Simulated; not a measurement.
Theory: DFT PBE, scalar-relativistic, plane waves, PAW. Settings: cutoff 420 eV, Γ-centred meshes spaced at most about 0.3 Å⁻¹, and about 0.25 Å⁻¹ or finer for metals (2π included), Gaussian smearing. Spin is collinear.

These are static total energies at zero pressure.

Two forms of HWCl6 were relaxed alike.

1. (parallel moments up to 0.6 μB)

```yaml
crystal:
  lattice:
    - [-4.08335, 4.08335, 3.98998]
    - [4.08335, -4.08335, 3.98998]
    - [4.08335, 4.08335, -3.98998]
  atoms:
    - { symbol: H, position: [0.50000, 0.50000, 0.00000] }
    - { symbol: W, position: [0.00000, 0.00000, 0.00000] }
    - { symbol: Cl, position: [0.30761, 0.30761, 0.00000] }
    - { symbol: Cl, position: [0.69239, 0.69239, 0.00000] }
    - { symbol: Cl, position: [0.92797, 0.72758, 0.65556] }
    - { symbol: Cl, position: [0.72758, 0.07203, 0.79961] }
    - { symbol: Cl, position: [0.27242, 0.92797, 0.20039] }
    - { symbol: Cl, position: [0.07203, 0.27242, 0.34444] }
```

2. (parallel moments up to 0.9 μB)

```yaml
crystal:
  lattice:
    - [5.15894, 2.97852, 2.99869]
    - [-5.15894, 2.97852, 2.99869]
    - [0.00000, -5.95703, 2.99869]
  atoms:
    - { symbol: H, position: [0.50000, 0.50000, 0.50000] }
    - { symbol: W, position: [0.00000, 0.00000, 0.00000] }
    - { symbol: Cl, position: [0.74666, 0.06270, 0.74666] }
    - { symbol: Cl, position: [0.06270, 0.74666, 0.74666] }
    - { symbol: Cl, position: [0.25334, 0.25334, 0.93730] }
    - { symbol: Cl, position: [0.93730, 0.25334, 0.25334] }
    - { symbol: Cl, position: [0.25334, 0.93730, 0.25334] }
    - { symbol: Cl, position: [0.74666, 0.74666, 0.06270] }
```

Question: Which would you expect to be lower, and how large is the difference?

Answer: Cell 1 is lower, by 103 meV/atom. Cell 1 has space group I4/m (No. 87), 33.3 Å³/atom and no gap on its mesh; cell 2 has space group R-3m (No. 166), 34.6 Å³/atom and a gap of 1.63 eV. In cell 1, H is surrounded by 2 Cl at 1.54 Å; around W lie 4 Cl at 2.30 Å and 2 Cl at 2.45 Å; around Cl on a site of symmetry 4 lie 1 H at 1.54 Å and 1 W at 2.45 Å; 1 more site not described. In cell 2, H has 6 Cl at 3.68 Å, 6 Cl at 4.08 Å and 2 W at 4.50 Å (long contacts); W has 6 Cl at 2.31 Å and 2 H at 4.50 Å; Cl is surrounded by 1 W at 2.31 Å, 4 Cl at 3.26 Å, 1 H at 3.68 Å, 3 Cl at 3.99–4.09 Å and 1 H at 4.08 Å. Both come from invented guesses. The lowest form computed isn't among them: it has space group P-1 (No. 2), 31.6 Å³/atom and lies 142 meV/atom below the best shown.

Weakly bound directions are ill-defined at this level, which has no dispersion term (I4/m, R-3m), and this can change margins and order among such cells. Spin–orbit coupling, which can matter for W, is left out. Kohn–Sham gaps at this level usually fall short of measured ones. With hydrogen, zero-point motion can shift such differences by 10 meV/atom or more. Another magnetic order may lie lower. Cells relaxed within their symmetry can be saddle points. Some types were kept out of the candidates beforehand, so the set may lack a known form.
